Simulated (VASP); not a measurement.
Input of a VASP 6.6.1 run:

Contents of POSCAR:

```
InP
1.0
    0.0000000000      2.9538133435      2.9538133435
    2.9538133435      0.0000000000      2.9538133435
    2.9538133435      2.9538133435      0.0000000000
In P
1 1
Direct
    0.0000000000      0.0000000000      0.0000000000
    0.2500000000      0.2500000000      0.2500000000
```

The input INCAR.step1:

```
PREC     = Accurate       # precision mode
ENCUT    = 550            # plane-wave cutoff, eV
ISMEAR   = 0              # smearing method
SIGMA    = 0.01           # smearing width, eV
LREAL    = False          # projectors in reciprocal space
LASPH    = True           # aspherical terms in the spheres
NELM     = 120            # most SCF steps
NBANDS   = 16             # bands
GGA      = PE             # functional
ALGO     = Normal         # electronic algorithm
EDIFF    = 1E-5           # SCF threshold, eV
LWAVE    = True           # write WAVECAR
LCHARG   = False          # write CHGCAR
GGA_COMPAT= False
```

INCAR.step2

```
PREC     = Accurate       # precision mode
ENCUT    = 550            # plane-wave cutoff, eV
EDIFF    = 1E-6           # SCF threshold, eV
ISMEAR   = 0              # smearing method
SIGMA    = 0.01           # smearing width, eV
LREAL    = False          # projectors in reciprocal space
LASPH    = True           # aspherical terms in the spheres
NELM     = 120            # most SCF steps
ALGO     = Normal         # electronic algorithm
ISIF     = 2              # what is computed and relaxed
LWAVE    = False          # write WAVECAR
LCHARG   = False          # write CHGCAR
METAGGA  = R2SCAN         # meta-GGA
LMIXTAU  = True         
IVDW     = 13             # dispersion correction
VDW_S6   = 1.0          
VDW_S8   = 0.6018749    
VDW_A1   = 0.51559235   
VDW_A2   = 5.77342911   
NBANDS   = 16             # bands
ISTART   = 1            
GGA_COMPAT= False
```

The input KPOINTS:

```
regular mesh
0
Gamma
  6 6 6
```

Potentials or basis: VASP PAW PBE potentials, release 64 (In_d, P).

Command:

```sh
$ cat potpaw_PBE.64/In_d/POTCAR potpaw_PBE.64/P/POTCAR > POTCAR
$ cp INCAR.step1 INCAR
$ mpirun -np 1 vasp_std > vasp.out
$ cp INCAR.step2 INCAR
$ mpirun -np 1 vasp_std > vasp.out
```

(1) What does it give for the band gap on the k mesh?

(2) What does it give for the pressure?

(3) Estimate the dispersion energy per atom.

## Answers

(1) 1.03 eV.

(2) -0.8 GPa.

(3) -0.117 eV.

Caveat: the PAW data sets were made with another functional, which shifts forces and pressure a little; spin-orbit coupling is left out, which moves the levels of the heavy elements.

**Experimental background.**

From a printed reference work, data compilation, for a bulk crystal of InP at 1.6 K: band gap 1.4236 eV (direct).

A measured gap of InP is 1.4236 eV (direct; 1.6 K; a printed reference work, data compilation); the calculated 1.03 eV misses it by -0.40 eV. Spin-orbit coupling on In is left out. The value is that of r2SCAN+D4, without temperature or zero-point motion.

Run time: the r2SCAN+D4 single point behind this (2 atoms in its input) took 46 s on one MPI rank of Intel Xeon 8481C. The host was shared with other jobs.
